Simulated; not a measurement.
**Two states of ReNiAs**

```
Ni Re As
1.0
     6.13183    0.00000    0.00000
     2.86325    5.26516    0.00000
     0.00000    0.00000   12.53386
Ni Re As
3 3 3
Direct
  0.31504 0.72231 0.05597
  0.72713 0.02000 0.10068
  0.97980 0.25794 0.07251
  0.55803 0.41816 0.22548
  0.41266 0.01335 0.25416
  0.01909 0.58234 0.22466
  0.32250 0.32052 0.06251
  0.69485 0.60547 0.06853
  0.05229 0.91737 0.23342
```

Method: PBE; PAW, plane waves to 420 eV, 4×4×1 (shifted by 0, 0.5, 0 steps) mesh, fermi-dirac occupations (width 0.1 eV), atoms fixed.

State A: no moments (no spin polarisation). State B: Re4 down, Re5 up (collinear spin).

Task: Which state is lower, and how do they differ?

Result: State B is lower by 13.8 meV an atom at zero smearing; in free energy at this smearing B lies -10.2 meV an atom from A.

| state | free energy (meV/atom) | largest moment in a small sphere (μB) | net moment (μB/cell) | gap on mesh (eV) | pressure (GPa) | largest force (eV/Å) |
| --- | --- | --- | --- | --- | --- | --- |
| A | 10.2 | 0.00 | 0.00 | 0.02 (under the smearing) | -3.4 | 7.24 |
| B | 0.0 | 1.35 | 0.90 | metal | -3.0 | 7.18 |

Origin: a slab in vacuum, so it need not be a known compound. Caveats: the exchange-correlation potential is rough where the density is thin; atoms or cell far from equilibrium; stress is the mean over slab and vacuum.

Run times: of two timed runs behind this (inputs of 9 atoms), the shorter needed 14 s of wall time and the longer 35 s, on 2 threads (processor not recorded). The program was a development build.
